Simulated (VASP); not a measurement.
Input of a VASP 6.6.1 run:

INCAR

```
SYSTEM = CsBr
PREC = Accurate
ENCUT = 520
EDIFF = 1E-6
ISMEAR = 0
SIGMA = 0.01
LREAL = .False.
LASPH = .True.
NELM = 60
ALGO = Fast
ISIF = 2
LWAVE = .False.
LCHARG = .False.
NBANDS = 24
```

File KPOINTS:

```
Automatic mesh
0
Gamma
  6 6 4
  0 0 0
```

The input POSCAR:

```
CsBr
1.0
    6.2157315940      0.0000000000      0.0000000000
   -3.1078657970      5.3829814635      0.0000000000
    0.0000000000      0.0000000000      7.2620982629
Cs Br
2 2
Direct
    0.3333333333      0.6666666667     -0.0625094283
    0.6666666667      0.3333333333      0.4374905717
    0.3333333333      0.6666666667      0.4375094283
    0.6666666667      0.3333333333      0.9375094283
```

Potentials or basis: VASP PAW LDA potentials, release 64 (Cs_sv, Br).

Run with:

```console
$ cat potpaw_LDA.64/Cs_sv/POTCAR potpaw_LDA.64/Br/POTCAR > POTCAR
$ mpirun -np 1 vasp_std > vasp.out
```

Estimate the band gap on the k mesh.

3.83 eV, direct.

What does it give for the pressure?

-1.1 GPa.

Stress tensor (GPa, compression positive):
```
-0.99  0.00  0.00
 0.00 -0.99  0.00
 0.00  0.00 -1.22
```

Caveat: spin-orbit coupling is left out, which moves the levels of the heavy elements. A k mesh can miss the band edges.

Cost: the LDA single point behind this (4 atoms in its input) took 88 s (wall time) on one MPI rank of AMD EPYC 9R45 (Zen 5). The host was shared, so the time is rough.
